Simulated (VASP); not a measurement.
The system is MoH6.

```
H Mo
1.0
    -2.78069    2.78069    2.78069
     2.78069   -2.78069    2.78069
     2.78069    2.78069   -2.78069
H Mo
6 1
Direct
  0.00000 0.29155 0.29155
  0.00000 0.70845 0.70845
  0.29155 0.00000 0.29155
  0.70845 0.00000 0.70845
  0.29155 0.29155 0.00000
  0.70845 0.70845 0.00000
  0.00000 0.00000 0.00000
```

The cell was built by a generator and needn't be a form met in nature.

* Program: VASP 6.6.1
* Task: relaxation of cell and atoms
* Functional: PBE
* Potentials or basis: VASP PAW PBE potentials, release 64 (H, Mo_sv)
* Cutoff: 520 eV
* k mesh: 4 × 4 × 4
* Occupations: gaussian, width 0.15 eV
* Spin: no spin polarisation

At the start: pressure 13.2 GPa; volume 12.29 Å³/atom.

Q: How do energy, volume and symmetry change on relaxing?

A: Over 24 steps the energy falls by 816.4 meV/atom and the volume is 6.92 Å³/atom (-43.7 %); space group Im-3m (No. 229, to 0.05 Å).

The path:
```tsv
step	energy change (eV)	largest force (eV/Å)	pressure (GPa)	volume (Å³)
1	0.0000	3.2267	13.23	86.00
2	-1.5435	0.0773	-5.26	99.26
3	-1.5720	0.3293	-3.83	97.39
4	-1.5719	0.3647	-3.61	97.15
5	-1.7088	0.4387	-3.34	93.34
6	-2.1781	0.7179	-4.40	82.51
7	-3.3500	1.4117	0.19	63.43
8	-4.3127	0.0220	43.96	34.55
9	-3.5921	2.2873	4.94	52.90
10	-4.3224	2.7252	14.81	43.08
11	-4.6627	2.3286	25.26	38.66
12	-4.6159	2.0062	29.99	37.28
13	-4.6409	1.7533	31.03	36.95
14	-4.6507	1.5052	31.97	36.66
15	-4.6847	1.4669	31.32	36.80
16	-4.7824	1.3598	29.02	37.22
17	-4.9597	1.1494	25.40	38.07
18	-5.2469	0.7632	18.72	39.81
19	-5.5920	0.0986	8.34	43.45
20	-5.6172	0.8879	-2.21	51.38
21	-5.6907	0.5424	1.41	47.93
22	-5.6923	0.4947	1.98	47.52
23	-5.7093	0.2493	0.74	48.00
24	-5.7151	0.0532	-0.09	48.44
```

Final structure:
```cif
data_structure
_symmetry_space_group_name_H-M 'P 1'
_symmetry_Int_Tables_number 1
_cell_length_a 3.9776
_cell_length_b 3.9776
_cell_length_c 3.9776
_cell_angle_alpha 109.471
_cell_angle_beta 109.471
_cell_angle_gamma 109.471
_cell_volume 48.44
loop_
_atom_site_label
_atom_site_type_symbol
_atom_site_fract_x
_atom_site_fract_y
_atom_site_fract_z
_atom_site_occupancy
H1 H 0.00000 0.40763 0.40763 1
H2 H 0.00000 0.59237 0.59237 1
H3 H 0.40763 0.00000 0.40763 1
H4 H 0.59237 0.00000 0.59237 1
H5 H 0.40763 0.40763 0.00000 1
H6 H 0.59237 0.59237 0.00000 1
Mo1 Mo 0.00000 0.00000 0.00000 1
```

Caveat: the k mesh is coarse (spacing up to 0.40 Å⁻¹), so the values aren't converged; the volume moved by over 15 % at a fixed basis, so the end points are rough.

Cost: the PBE cell relaxation behind this (7 atoms in its input) took 68 s of wall time on one MPI rank of Intel Xeon 6975P-C (Granite Rapids). Launch command: `mpirun -np 1 vasp_std > vasp.out`. The host was shared, so the time is rough.
